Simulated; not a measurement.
EuS (PbO-type structure)

Method: PBE, scalar-relativistic; collinear spin; PAW, 420 eV, Γ-centred 8×8×10 mesh, 0.05 eV Gaussian smearing; PAW files: the program's generated set soft_2.

```cif
data_structure
_symmetry_space_group_name_H-M 'P4/nmm:1'
_symmetry_Int_Tables_number 129
_cell_length_a 5.0708
_cell_length_b 5.0708
_cell_length_c 3.6061
_cell_angle_alpha 90.000
_cell_angle_beta 90.000
_cell_angle_gamma 90.000
_cell_volume 92.73
loop_
_atom_site_label
_atom_site_type_symbol
_atom_site_symmetry_multiplicity
_atom_site_Wyckoff_symbol
_atom_site_fract_x
_atom_site_fract_y
_atom_site_fract_z
_atom_site_occupancy
Eu1 Eu 2 c 0.50000 0.00000 0.43017 1
S1 S 2 a 0.00000 0.00000 0.00000 1
```

This is a trial structure: such lanthanide and actinide compounds mostly take the rock-salt structure.

Magnetic state: ferromagnetic, site spin moments Eu 6.80; S -0.06 μB.

Q: Which orbitals carry the states at the Fermi level, and how many states are there?

A: Within 0.1 eV of it: Eu 4f 83 %, Eu 5d 9 % (shares among the projected shells). The Fermi level sits on a steep edge: the density of states is 5.2, 0.7 and 0.7 states/eV per cell at −0.1, 0 and +0.1 eV.

Density of states (tetrahedra, averaged over 0.4 eV; states/eV per cell of 4 atoms; energy in eV from the Fermi level; projections on Löwdin-orthogonalised atomic orbitals, summed over sites):

```csv
E,total,Eu 4f up,Eu 4f down,S 3p,Eu 5d up,Eu 5d down
-5.65,0.3,0.0,0.0,0.1,0.1,0.0
-5.25,1.0,0.0,0.0,0.6,0.1,0.1
-4.85,3.0,0.0,0.0,2.0,0.5,0.2
-4.45,5.4,0.0,0.0,3.8,0.5,0.6
-4.05,3.8,0.0,0.0,2.9,0.3,0.3
-3.65,3.3,0.0,0.0,2.5,0.3,0.3
-3.25,3.3,0.1,0.0,2.6,0.3,0.3
-2.85,3.7,0.1,0.0,2.9,0.3,0.2
-2.45,5.4,0.2,0.0,4.4,0.3,0.3
-2.05,0.9,0.0,0.0,0.7,0.0,0.0
-1.65,0.0,0.0,0.0,0.0,0.0,0.0
-1.25,0.0,0.0,0.0,0.0,0.0,0.0
-0.85,0.0,0.0,0.0,0.0,0.0,0.0
-0.45,27.8,27.0,0.0,0.1,0.6,0.0
-0.05,7.4,6.9,0.0,0.2,0.2,0.0
0.35,1.1,0.2,0.0,0.1,0.7,0.1
0.75,2.3,0.1,0.0,0.1,1.6,0.3
1.15,1.9,0.1,0.0,0.1,0.9,0.6
1.55,2.5,0.0,0.0,0.1,0.7,1.4
1.95,2.4,0.0,0.1,0.1,0.6,1.3
2.35,3.5,0.0,0.1,0.1,1.8,0.7
2.75,4.3,0.0,0.1,0.2,2.1,0.8
3.15,5.9,0.0,0.7,0.3,1.6,2.0
3.55,6.0,0.0,1.6,0.4,1.1,1.9
3.95,9.7,0.0,6.0,0.4,1.2,1.2
4.35,21.0,0.0,17.7,0.4,1.3,0.8
4.75,10.1,0.0,6.2,0.5,1.5,1.1
5.15,4.8,0.0,0.9,0.7,1.6,1.0
```

Formal charges Eu²⁺, S²⁻ leave Eu²⁺ with an open 4f⁷ shell. Exchange should fill one spin channel of a half-filled shell and leave an insulator, so a metal points to the functional or the structure. The run still finds no gap: within 0.1 eV of the Fermi level the projected states are 83 % Eu 4f.

Hund's first rule gives Eu²⁺ with 7 f electrons 7 unpaired spins, a spin moment of 7 μB; the run has 6.80 μB on Eu (atomic spheres) and 6.90 f electrons on orthogonalised orbitals. The moment is close to the ion's, so in this run the shell is localised and nearly fully polarised.

Semilocal functionals without a Hubbard U often give a metal, as here, for f-electron compounds that are insulators. These numbers lack spin–orbit coupling. The run wasn't fully tested for a lower electronic state. Site moments are of spin, integrated over atomic spheres.

The run behind this (4 atoms in its input, 2 SCF iterations) needed 93 s of wall time on 2 threads of Arm Neoverse V2, with a peak memory of 1.3 GiB. Launch command: `dft run input.yaml --threads 2 --pin off --max-ram 2662MiB --backend cpu --events-out ev --progress --plain --runs-dir out`. The host was shared with other jobs. The program was a development build.
